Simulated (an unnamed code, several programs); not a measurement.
LaYN2, ordered on the rocksalt lattice (P4/mmm) with 4 atoms a cell, relaxed with r2SCAN in the unnamed code (plane waves, PAW): space group P4/mmm (No. 123), tetragonal; conventional cell a = 3.620 Å, c = 5.116 Å, 16.76 Å³ an atom. Y has 6 N at 2.56 Å; N has 2 Y at 2.56 Å and 4 La at 2.56 Å; La has 6 N at 2.56 Å; N has 2 La at 2.56 Å and 4 Y at 2.56 Å. The cell was then scaled with its shape and fractional coordinates held, which makes it stiffer than a relaxed compression. Values at 0 K without nuclear motion; spin polarisation is off, and the phase may be a hypothetical one.

| V (Å³/atom) | E (meV/atom) |
| --- | --- |
| 15.758 | 29.67 |
| 16.764 | 0.00 |
| 17.267 | 6.25 |
| 17.769 | 24.14 |

Problem. Pass a cubic E = c₀ + c₁u + c₂u² + c₃u³, with u = V − 16.889 Å³, through these points.

Solution. c₀ = 0.37, c₁ = +6.174, c₂ = 25.735, c₃ = -2.3284 (meV and Å³).

Problem. Where is the minimum, and what bulk modulus follows?

Solution. dE/du = 0 at u = -0.118, so V₀ = 16.77 Å³. B = V₀ d²E/dV² = 16.77 × (2c₂ + 6c₃u) = 16.77 × 53.119 = 891 meV/Å³, and 1 meV/Å³ is 0.16022 GPa: 143 GPa. A third-order Birch-Murnaghan fit to all five points gives 16.76 Å³ and 142 GPa.

Problem. Predict the energy and the pressure at the withheld volume, 16.261 Å³.

Solution. With u = -0.628: E ≈ 7.22 meV and P = −dE/dV ≈ +4.63 GPa. The run gives 6.94 meV and, from its stress, +4.60 GPa.

Time and hardware: 5 of the runs behind this (r2SCAN single point; inputs of 4 atoms) took 4 to 4.6 s of wall time each (median 4.5 s), on 2 threads of Arm Neoverse V1. Launch command: `dft run input.yaml --threads 2 --pin off --max-ram 2764MiB --backend cpu --events-out ev --progress --plain --runs-dir out`. The hosts were shared, so the times are rough. The unnamed code was a development build.
